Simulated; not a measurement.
CsMnF3: single point with the program

System: CsMnF₃, 5 atoms in the cell.

Input (lattice in Å, positions in fractions of it; a bare `kind: paw` takes the build's default datasets)
```yaml
crystal:
  lattice:
    - [4.397735, 0.002876, -0.009415]
    - [0.002876, 4.484597, -0.063997]
    - [-0.009415, -0.063997, 4.340968]
  atoms:
    - { symbol: Mn, position: [0.945849, 0.444678, 0.087952], spin: 5.0 }
    - { symbol: Cs, position: [1.439641, 0.964394, 0.584796] }
    - { symbol: F, position: [1.447621, 0.441026, 0.06253] }
    - { symbol: F, position: [0.957017, 0.951469, 0.096314] }
    - { symbol: F, position: [0.941198, 0.467196, 0.615259] }
kpoints:
  mp_grid: { grid: [2, 2, 2] }
hamiltonian:
  xc: pbe
  pseudopotentials: { kind: paw }
  hubbard:
    sites: [{ species: Mn, l: d, u_eff: 4.0 }]
    projectors: all-electron-ortho-atomic
scf:
  occupations: { method: fermi_dirac, width: 0.15 }
output:
  forces: true
  stress: true
  eigenvalues: true
magnetization:
  spin_polarized: true
```

Level of theory: PBE+U, plane waves, PAW datasets (generated soft set 1) (development build).

Output, in brief

* Plane-wave cutoff used: 420 eV
* Pressure: 0.91 GPa
* Largest force: 0.785 eV/Å on F5
* Smearing term TS: 0.0 meV/atom
* Net moment: 5.00 μB
* Gap on the mesh: 3.24 eV
* Valence electrons: 45
* Irreducible k-points: 8
* CPU time: roughly 10 core-seconds on a shared host

| atom | Fx (eV/Å) | Fy (eV/Å) | Fz (eV/Å) | moment (μB) |
| --- | --- | --- | --- | --- |
| Mn1 | 0.009 | 0.133 | 0.386 | 4.19 |
| Cs2 | 0.092 | -0.185 | -0.014 | 0.00 |
| F3 | -0.013 | 0.103 | 0.347 | 0.04 |
| F4 | -0.106 | 0.030 | 0.061 | 0.04 |
| F5 | 0.021 | -0.080 | -0.781 | 0.04 |
Site moments are counted near each atom and needn't add up to the net moment.

Stress tensor in GPa, compression positive:
```
 0.73 -0.01  0.17
-0.01 -0.33  0.88
 0.17  0.88  2.33
```

The stress includes the program's correction for the finite plane-wave basis.

The k-mesh is coarse, so these values belong to this mesh and can lie far from the converged ones. A gap read on the mesh is an upper bound of this method's gap, since the mesh can miss a band edge. The cell is a model and need not be the structure known for this compound. Spin–orbit coupling is left out; with heavy elements it can shift the gap and split levels by tenths of an eV. With open shells the self-consistent state may not be the lowest one. Semilocal functionals give gaps that mostly lie well below measured ones.
